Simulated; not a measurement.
A relaxation computed with an electronic-structure code, from input to last step.

```yaml
crystal:
  lattice:
    - [-3.2881319764, 3.2881319764, 3.2881319764]
    - [3.2881319764, -3.2881319764, 3.2881319764]
    - [3.2881319764, 3.2881319764, -3.2881319764]
  atoms:
    - { symbol: Nb, position: [0.0, 0.0, 0.0] }
    - { symbol: Hg, position: [0.0, 0.5, 0.5] }
    - { symbol: Hg, position: [0.5, 0.0, 0.5] }
    - { symbol: Hg, position: [0.5, 0.5, 0.0] }
    - { symbol: O, position: [0.334, 0.334, 0.334] }
    - { symbol: O, position: [0.666, 0.0, 0.0] }
    - { symbol: O, position: [0.0, 0.0, 0.666] }
    - { symbol: O, position: [0.0, 0.666, 0.0] }
basis:
  ecutwfc: 420
kpoints:
  mp_grid: { grid: [4, 4, 4] }
hamiltonian:
  xc: pbe
scf:
  occupations: { method: gaussian, width: 0.1 }
  lower_state_search: "off"
output:
  forces: true
  stress: true
  eigenvalues: true
relax:
  adjacent_minimum: "off"
  f_tol: 0.04
  max_steps: 70
  cell: { stress_tol: 0.4 }
```

```bash
dft run input.yaml --threads 1 --pin off --max-ram 2560MiB --backend cpu --events-out ev --progress --plain --runs-dir out
```

Theory: DFT PBE, scalar-relativistic, plane waves, PAW.

Of 3 frames 3 are shown, positions in Å and forces in eV/Å; the SCF threshold varies from step to step. Steps run on the plane waves of an earlier cell, with a Pulay correction in the pressure. The basis is chosen afresh for the last frame, the zero of the energies, and at times for earlier ones too; energy and pressure can step there, also at an unchanged geometry. Where two frames share a geometry here, they differ by under 2 meV/atom and 0.3 GPa.

```xyz
8
Lattice="-3.2881 3.2881 3.2881 3.2881 -3.2881 3.2881 3.2881 3.2881 -3.2881" Properties=species:S:1:pos:R:3:forces:R:3 pbc="T T T" step=1 free_energy_over_end_meV_per_atom=7.13 pressure_GPa=-2.54
Nb    0.0000    0.0000    0.0000    0.0000    0.0000    0.0000
Hg    3.2881    0.0000    0.0000    0.0000    0.0000    0.0000
Hg    0.0000    3.2881    0.0000    0.0000    0.0000    0.0000
Hg    0.0000    0.0000    3.2881    0.0000    0.0000    0.0000
O     1.0982    1.0982    1.0982   -0.5331   -0.5331   -0.5331
O    -2.1899    2.1899    2.1899   -0.5331    0.5331    0.5331
O     2.1899    2.1899   -2.1899    0.5331    0.5331   -0.5331
O     2.1899   -2.1899    2.1899    0.5331   -0.5331    0.5331
8
Lattice="-3.2915 3.2915 3.2915 3.2915 -3.2915 3.2915 3.2915 3.2915 -3.2915" Properties=species:S:1:pos:R:3:forces:R:3 pbc="T T T" step=2 free_energy_over_end_meV_per_atom=0.16 pressure_GPa=-0.18
Nb    0.0000    0.0000    0.0000    0.0000    0.0000    0.0000
Hg    3.2915    0.0000    0.0000    0.0000    0.0000    0.0000
Hg    0.0000    3.2915    0.0000    0.0000    0.0000    0.0000
Hg    0.0000    0.0000    3.2915    0.0000    0.0000    0.0000
O     1.0806    1.0806    1.0806    0.0074    0.0074    0.0074
O    -2.2108    2.2108    2.2108    0.0074   -0.0074   -0.0074
O     2.2108    2.2108   -2.2108   -0.0074   -0.0074    0.0074
O     2.2108   -2.2108    2.2108   -0.0074    0.0074   -0.0074
8
Lattice="-3.2915 3.2915 3.2915 3.2915 -3.2915 3.2915 3.2915 3.2915 -3.2915" Properties=species:S:1:pos:R:3:forces:R:3 pbc="T T T" step=3 free_energy_over_end_meV_per_atom=0.00 pressure_GPa=-0.17
Nb    0.0000    0.0000    0.0000    0.0000    0.0000    0.0000
Hg    3.2915    0.0000    0.0000    0.0000    0.0000    0.0000
Hg    0.0000    3.2915    0.0000    0.0000    0.0000    0.0000
Hg    0.0000    0.0000    3.2915    0.0000    0.0000    0.0000
O     1.0806    1.0806    1.0806    0.0075    0.0075    0.0075
O    -2.2108    2.2108    2.2108    0.0075   -0.0075   -0.0075
O     2.2108    2.2108   -2.2108   -0.0075   -0.0075    0.0075
O     2.2108   -2.2108    2.2108   -0.0075    0.0075   -0.0075
```

The start puts this composition into another compound's structure type, which needn't suit it. At the end the space group is I-43m (tolerance 0.05 Å).

Time: 19 s on 1 thread of Arm Neoverse V1, with other jobs on the host, peak memory 0.39 GiB.

The k mesh is coarse. Spin–orbit coupling is left out, which can shift energies with elements as heavy as these. Spin polarisation was left out, and a magnetic state may lie lower.